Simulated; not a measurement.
## SrCrO₃ single point

input.yaml

```yaml
crystal:
  lattice:
    - [3.79339939, 0.0, 0.0]
    - [0.0, 3.79339939, 0.0]
    - [0.0, 0.0, 3.79339939]
  atoms:
    - { symbol: Cr, position: [0.0, 0.0, 0.0], spin: 2.0 }
    - { symbol: O, position: [0.5, 0.0, 0.0] }
    - { symbol: O, position: [0.0, 0.5, 0.0] }
    - { symbol: O, position: [0.0, 0.0, 0.5] }
    - { symbol: Sr, position: [0.5, 0.5, 0.5] }
kpoints:
  mp_grid: { grid: [6, 6, 6], shift: [0, 0, 0] }
  band_path:
    path:
      - [0.0, 0.0, 0.0]
      - [0.0, 0.5, 0.0]
      - [0.5, 0.5, 0.0]
      - [0.0, 0.0, 0.0]
      - [0.5, 0.5, 0.5]
      - [0.0, 0.5, 0.0]
      - [0.5, 0.5, 0.5]
      - [0.5, 0.5, 0.0]
    npoints: 8
magnetization:
  spin_polarized: true
scf:
  occupations: { method: fermi_dirac }
  lower_state_search: "off"
  max_iter: 200
hamiltonian:
  pseudopotentials: { kind: paw }
  xc: r2scan
basis:
  ecutwfc: 500
  fft_grid_basis: typed
output:
  forces: true
  stress: true
  eigenvalues: true
  bader: true
  populations: true
  elf: true
  write_potential: true
  volumetric_format: npy
  dos:
    e_range: [-12, 8]
    de: 0.05
    projected: { site_lists: { Cr: [Cr], O: [O], Sr: [Sr] } }
checkpoint:
  read: saved_state
```

The run starts from an earlier solution of this cell. Magnetic state (reached from a saved solution, and it need not be the lowest): Cr1 up.

Parts of the output:

```
Pseudopotentials: kind: paw
Pseudopotential: Cr, paw, valence charge 14, recommended cutoff 500 eV (meta_gga), Cr.paw
Pseudopotential: O, paw, valence charge 6, recommended cutoff 500 eV (meta_gga), O.paw
Pseudopotential: Sr, paw, valence charge 10, recommended cutoff 500 eV (meta_gga), Sr.paw
Functional definition: r2SCAN
  exchange = r2scan_x(k0 = k0, k1 = k1, a1 = a1)
  correlation = r2scan_c
Crystal: 5 atoms, lattice volume = 54.587 Å³
Basis set: ecut = 500 eV, 1357 PW (Γ), exchange–correlation on 120×120×120 points (64 copies of the dense FFT grid, shifted against one another)
Bands: 27, of which v1, the nominal top of the filled ones, is band 21 counted from 1 (20 counted from 0)
Symmetry: 48 space group operations
Space group: Pm-3m (ITA 221), of the structure as read, at distance tolerance 3.8e-5 Å
Magnetic group: BNS 221.92 (UNI 1594), of the structure as read, at distance tolerance 3.8e-5 Å
k-points: 20 of 216
Initial density: read from a saved state, or passed on in memory by an earlier SCF of this step, an earlier step, the calling program or the single point that the run made first
Starting moments: Σ|m| = 2 μB on 1 of 5 sites; this step starts from the density that it was given
Functional: x = r2scan, c = r2scan; τ floored in thin density (d = 2e-4 eV/Å³)
SCF iter   1: F=-8649.1269 eV  Δρ=6.39e-3  dr2=2.53e-3  dr2_τ=6.53e-3  dr2_m=5.60e-3  M=2.000 μB ∫|m|=2.114 μB
SCF iter   2: F=-8649.1303 eV  Δρ=4.59e-3  dr2=1.07e-3  dr2_τ=1.76e-3  dr2_m=2.90e-3  M=2.000 μB ∫|m|=2.112 μB  κ⁻¹=1.0e0(r=1)
SCF iter   3: F=-8649.1309 eV  Δρ=2.93e-3  dr2=3.66e-4  dr2_τ=7.27e-4  dr2_m=1.46e-3  M=2.000 μB ∫|m|=2.111 μB  κ⁻¹=2.2e-1(r=2)
SCF iter   4: F=-8649.1312 eV  Δρ=1.22e-3  dr2=7.24e-6  dr2_τ=2.03e-4  dr2_m=7.28e-4  M=2.000 μB ∫|m|=2.111 μB  κ⁻¹=1.0e-3(r=3)
SCF iter   5: F=-8649.1314 eV  Δρ=8.60e-4  dr2=5.23e-6  dr2_τ=1.02e-4  dr2_m=3.68e-4  M=2.000 μB ∫|m|=2.110 μB  κ⁻¹=2.6e-4(r=4)
SCF iter   6: F=-8649.1314 eV  Δρ=6.10e-4  dr2=1.39e-6  dr2_τ=5.12e-5  dr2_m=1.86e-4  M=2.000 μB ∫|m|=2.110 μB
SCF iter   7: F=-8649.1315 eV  Δρ=1.07e-4  dr2=1.63e-6  dr2_τ=1.55e-6  dr2_m=5.19e-6  M=2.000 μB ∫|m|=2.110 μB  κ⁻¹=1.0e0(r=1)
SCF iter   8: F=-8649.1315 eV  Δρ=2.31e-5  dr2=1.00e-6  dr2_τ=1.59e-8  dr2_m=4.67e-8  M=2.000 μB ∫|m|=2.110 μB  κ⁻¹=2.4e-3(r=2)
SCF iter   9: F=-8649.1315 eV  Δρ=1.48e-5  dr2=6.43e-7  dr2_τ=5.87e-9  dr2_m=4.61e-9  M=2.000 μB ∫|m|=2.110 μB  κ⁻¹=2.4e-4(r=3)
SCF iter  10: F=-8649.1315 eV  Δρ=7.23e-6  dr2=1.44e-7  dr2_τ=1.58e-9  dr2_m=1.73e-9  M=2.000 μB ∫|m|=2.110 μB  κ⁻¹=9.6e-5(r=4)
SCF iter  11: F=-8649.1315 eV  Δρ=5.52e-6  dr2=1.82e-8  dr2_τ=1.12e-9  dr2_m=8.81e-10  M=2.000 μB ∫|m|=2.110 μB
Magnetization: 2.0000 μB (22.0000 up, 20.0000 down)
Absolute magnetization: 2.1157 μB (∫|ρ↑−ρ↓|, with the PAW one-centre terms)
Spin contamination: 0.0628 ħ² per cell (⟨S²⟩ above its minimum at these occupations)
Per-site moments (μB) at R_I (Å): [(1.6716, 0.7824), (-0.0020, 0.7824), (-0.0020, 0.7824), (-0.0020, 0.7824), (-9.729e-5, 1.1065)]
Free energy (F): -8649.1315 eV
Harris-Foulkes:  -8649.1315 eV  (|F-HF|=3.68e-8)
Internal energy: -8649.0340 eV  (E = F + TS)
E sigma→0 (E₀):  -8649.0827 eV
Entropy (-TS):   -0.0975 eV (-19.498 meV/atom)
Fermi energy:    11.6004 eV
--- Stress (GPa, compression-positive) ---
        3.7012       0.0000       0.0000
        0.0000       3.7012       0.0000
        0.0000       0.0000       3.7012
  P = ⅓ Tr σ = 3.7012 GPa (37.012 kbar)
--- Bader charges: 5 sites ---
  site symbol  charge [e]  shift [e]    m [muB]
     0     Cr      2.0606     0.0042     1.9260
     1      O     -1.2275     0.0014     0.0237
     2      O     -1.2275     0.0014     0.0237
     3      O     -1.2275     0.0014     0.0237
     4     Sr      1.6218     0.0000     0.0030
```

Origin: a known structure type with other elements, at an estimated volume, so it need not be a known compound.

Run time: the run behind this (5 atoms in its input) needed 53 s of wall time on one thread (processor not recorded). The program was a development build.
